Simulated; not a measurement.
The elements of this relaxed trial crystal are hidden behind letters.

```
lattice vectors (Å)
  -1.4649    1.4649   10.5095
   1.4649   -1.4649   10.5095
   1.4649    1.4649  -10.5095
fractional positions
X 0.8999 0.8999 0.0000
X 0.1001 0.1001 0.0000
Z 0.5000 0.5000 0.0000
Z 0.7015 0.7015 0.0000
Z 0.2985 0.2985 0.0000
Q 0.0000 0.0000 0.0000
Q 0.6010 0.6010 0.0000
Q 0.2029 0.2029 0.0000
Q 0.7971 0.7971 0.0000
Q 0.3990 0.3990 0.0000
```

Theory: DFT PBE, scalar-relativistic, plane waves, PAW. The final run on the 10-atom cell used 420 eV, a Γ-centred 18×18×18 mesh, 0.10 eV smearing and no spin polarisation.

- Space group: I4/mmm (No. 139)
- Conventional cell: a = 2.930 Å, c = 21.019 Å
- Volume per atom: 9.02 Å³
- Density: 4.54 g/cm³
- Formation energy: −1.26 eV/atom
- Gap on the 18×18×18 mesh of the 10-atom cell: 0 eV (a metal)

Energies are uncorrected and count from the elements' standard states at the same level.

Task: X is a d-block element of period 4, Z is a p-block element of period 3 and Q is a p-block element of period 2. Which elements are they?

Result: X = Ti, Z = Al, Q = N, so the formula is Ti2Al3N5. Density times volume gives a mean mass of 4.54 × 9.02/1.6605 = 24.7 u per atom, and this set has 24.7 u. Around Ti lie 6 N at 2.07–2.16 Å, 4 Ti at 2.93 Å and 8 Al at 2.95–2.97 Å; Al on a site of symmetry 4/mmm is surrounded by 6 N at 2.07–2.12 Å, 4 Al at 2.93 Å and 8 Ti at 2.95 Å; around N on a site of symmetry 4/mmm lie 4 Al at 2.07 Å and 2 Ti at 2.10 Å; 3 more sites not described. Other sets within the hints have nearly the same mass, so mass alone doesn't settle it; this one was computed.

A structure relaxed within its symmetry needn't be a true minimum. Another cell of Ti2Al3N5 relaxed alike, in I4/mmm, lies 96 meV/atom lower, so this cell isn't the stable form at this level.

Wall-clock times with 10 atoms in the input, where recorded: PBE single point, 26 s; PBE cell relaxation (3 runs), 66 s to 1.8 min each. They ran on 4 threads of Arm Neoverse V1 or Intel Xeon 6975P-C (Granite Rapids). Launch command: `dft run input.yaml --threads 4 --pin off --max-ram 8192MiB --backend cpu --events-out ev --progress --plain --runs-dir out`. This isn't a like-for-like benchmark. The hosts were shared, so the times are rough. The program was a development build.
